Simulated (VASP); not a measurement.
# KBr: G0W0 on PBE, by tags set and frequency points

KBr, Fm-3m (no. 225), 2 atoms in the cell. PBE, GW; PAW potentials Br_GW, K_sv_GW (PBE set).

| Tags set | Frequency points | Quasiparticle gap on the mesh (eV) | Gap of the starting point on the mesh (eV) | Quasiparticle gap at the zone centre (eV) | Starting gap at the zone centre (eV) | Correction of the gap between the band edges on the mesh (eV) | Time (s) |
|---|---|---|---|---|---|---|---|
| NOMEGA = 48, OMEGAMAX left out | 48 | 6.99 | 4.43 | 6.99 | 4.43 | 2.56 | 57 |
| NOMEGA = 48, OMEGAMAX = 30 | 48 | 7.00 | 4.43 | 7.00 | 4.43 | 2.57 | 58 |
| NOMEGA = 96, OMEGAMAX left out | 96 | 6.98 | 4.43 | 6.98 | 4.43 | 2.55 | 60 |
| NOMEGA = 96, OMEGAMAX = 30 | 96 | 6.98 | 4.43 | 6.98 | 4.43 | 2.55 | 61 |
| NOMEGA = 96, OMEGAMAX = 20 | 96 | 6.99 | 4.43 | 6.99 | 4.43 | 2.56 | 60 |
| NOMEGA = 96, OMEGAMAX = 60 | 96 | 7.01 | 4.43 | 7.01 | 4.43 | 2.58 | 62 |
| NOMEGA = 200, OMEGAMAX left out | 200 | 7.01 | 4.43 | 7.01 | 4.43 | 2.58 | 67 |
| NOMEGA = 200, OMEGAMAX = 30 | 200 | 6.99 | 4.43 | 6.99 | 4.43 | 2.56 | 68 |

Limits: the gaps are those between levels on the mesh, so a band edge that lies off it isn't seen.

## Input of the first row

INCAR.step1:
```
SYSTEM = KBr
PREC = Accurate
ENCUT = 300
ISMEAR = 0
SIGMA = 0.05
LASPH = .True.
LREAL = .False.
GGA = PE
ALGO = Normal
EDIFF = 1E-8
NELM = 150
LWAVE = .True.
LCHARG = .False.
KPAR = 4
```

INCAR.step2, as INCAR.step1 but for:
```
- ALGO = Normal
- NELM = 150
+ ALGO = Exact
+ NELM = 1
+ ISTART = 1
+ NBANDS = 248
+ LOPTICS = .True.
```

INCAR.step3:
```
SYSTEM = KBr
PREC = Accurate
ENCUT = 300
ISMEAR = 0
SIGMA = 0.05
LASPH = .True.
LREAL = .False.
GGA = PE
ALGO = EVGW0
NBANDS = 248
NBANDSGW = 12
ENCUTGW = 130
NOMEGA = 48
PRECFOCK = Fast
ISTART = 1
LWAVE = .False.
LCHARG = .False.
NELMGW = 1
KPAR = 4
```

KPOINTS:
```
k-points
0
Gamma
  4 4 4
```

POSCAR:
```
KBr
1.0
    0.0000000000      3.3000000000      3.3000000000
    3.3000000000      0.0000000000      3.3000000000
    3.3000000000      3.3000000000      0.0000000000
Br K
1 1
Direct
    0.5000000000      0.5000000000      0.5000000000
    0.0000000000      0.0000000000      0.0000000000
```

Commands (each step's output is kept before the next begins):
```
cat potpaw_PBE.64/Br_GW/POTCAR potpaw_PBE.64/K_sv_GW/POTCAR > POTCAR
cp INCAR.step1 INCAR
mpirun -np 4 vasp_std > vasp.out
cp INCAR.step2 INCAR
mpirun -np 4 vasp_std > vasp.out
cp INCAR.step3 INCAR
mpirun -np 4 vasp_std > vasp.out
```

Changes of the last row against the first:
```
(step 3)
- NOMEGA = 48
+ NOMEGA = 200
+ OMEGAMAX = 30
```

VASP 6.6.1 took 57 s on 4 cores (AMD EPYC 7R13 (Zen 3)), a shared host.
